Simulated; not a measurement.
## Energy ranking of Sm₃F₂ structures

Level of theory: DFT PBE, scalar-relativistic, plane waves, PAW, and for the lanthanide a 4f-in-core norm-conserving potential. Settings: cutoff 690 eV, Γ-centred meshes spaced at most about 0.3 Å⁻¹, and about 0.25 Å⁻¹ or finer for metals (2π included), Gaussian smearing. No spin polarisation.

The zero of energy is the elements' standard structures at the same level (F₂ as a molecule); no fitted shifts are applied.

These are static total energies at zero pressure. Larger cells and other orderings weren't all tried, so the list isn't exhaustive. In P4mm, Pm-3m, P4/mmm an odd number of valence electrons (the lanthanide is held trivalent, its 4f shell in the core) allows no gap without spin; another valence of the lanthanide, a larger cell or a magnetic state could open one.

Invented guesses were relaxed alike, and ends that match in structure were merged. ΔE counts from the first row. Coordination counts F atoms around Sm (those within 1.25 times the shortest such distance or 1.15 times the sum of covalent radii, 1.27 where that leaves under three; a plus sign parts nearer from farther groups; the shortest distance is added where it exceeds 1.18 times the sum of covalent radii; a slash parts the counts of unlike sites). The ends were matched against large subsets of the Crystallography Open Database and the Materials Project, so a missing match doesn't prove that a structure is unreported.

```json
{"#": "1", "reached from": "Cu3Te2 type (P4mm)", "type and space group": "P4mm (No. 99)", "atoms": "5", "Å³/atom": "29.1", "coordination": "Sm 1/2+2", "ΔE (meV/atom)": "0", "gap on mesh (eV)": "0.00", "in databases": "no match"}
{"#": "2", "reached from": "random cell", "type and space group": "Pm-3m (No. 221)", "atoms": "5", "Å³/atom": "24.1", "coordination": "Sm 2", "ΔE (meV/atom)": "521", "gap on mesh (eV)": "0.00", "in databases": "no match"}
{"#": "3", "reached from": "random cell", "type and space group": "P4/mmm (No. 123)", "atoms": "5", "Å³/atom": "28.2", "coordination": "Sm 4/8 from 4.0 Å", "ΔE (meV/atom)": "1024", "gap on mesh (eV)": "0.00", "in databases": "no match"}
```

The lowest: Space group P4mm (No. 99), tetragonal, a = 4.644 Å, c = 6.738 Å. Sm on a site of symmetry 2mm is surrounded by 2 F at 2.43 Å and 2 F at 2.86 Å; Sm on a site of symmetry 4mm has 1 F at 2.27 Å; F on its first site is surrounded by 1 Sm at 2.27 Å; F on its second site has 4 Sm at 2.43 Å. Its energy over the elements is −1.49 eV/atom. A negative formation energy is needed for stability but isn't enough: competing phases decide. An observed structure of this formula, if there is one, may be missing.

```cif
data_structure
_symmetry_space_group_name_H-M 'P4mm'
_symmetry_Int_Tables_number 99
_cell_length_a 4.6443
_cell_length_b 4.6443
_cell_length_c 6.7385
_cell_angle_alpha 90.000
_cell_angle_beta 90.000
_cell_angle_gamma 90.000
_cell_volume 145.34
loop_
_atom_site_label
_atom_site_type_symbol
_atom_site_symmetry_multiplicity
_atom_site_Wyckoff_symbol
_atom_site_fract_x
_atom_site_fract_y
_atom_site_fract_z
_atom_site_occupancy
Sm1 Sm 2 c 0.50000 0.00000 0.04187 1
Sm2 Sm 1 a 0.00000 0.00000 0.45753 1
F1 F 1 a 0.00000 0.00000 0.79451 1
F2 F 1 b 0.50000 0.50000 0.93423 1
```

The second: Space group Pm-3m (No. 221), cubic, a = 4.937 Å. Sm is surrounded by 2 F at 2.47 Å, 4 F at 3.49 Å and 8 Sm at 3.49 Å; around F on its first site lie 6 Sm at 2.47 Å; F on its second site is surrounded by 12 Sm at 3.49 Å. Counting F atoms around Sm, the first has Sm 1/2+2 and the second has Sm 2. Cells relaxed within their symmetry can be saddle points.

```cif
data_structure
_symmetry_space_group_name_H-M 'Pm-3m'
_symmetry_Int_Tables_number 221
_cell_length_a 4.9370
_cell_length_b 4.9370
_cell_length_c 4.9370
_cell_angle_alpha 90.000
_cell_angle_beta 90.000
_cell_angle_gamma 90.000
_cell_volume 120.34
loop_
_atom_site_label
_atom_site_type_symbol
_atom_site_symmetry_multiplicity
_atom_site_Wyckoff_symbol
_atom_site_fract_x
_atom_site_fract_y
_atom_site_fract_z
_atom_site_occupancy
Sm1 Sm 3 c 0.00000 0.50000 0.50000 1
F1 F 1 b 0.50000 0.50000 0.50000 1
F2 F 1 a 0.00000 0.00000 0.00000 1
```

Some structure types and database cells were kept out of the candidates from the start, so a known form may be missing.

The lanthanide is trivalent by construction, without f bands, f moments or other valences. The reference runs of the other elements, and any phases without the lanthanide, used 420 eV, which shifts energies against them by under 10 meV/atom. The lanthanide's reference is the lowest of its hcp, dhcp and fcc cells.
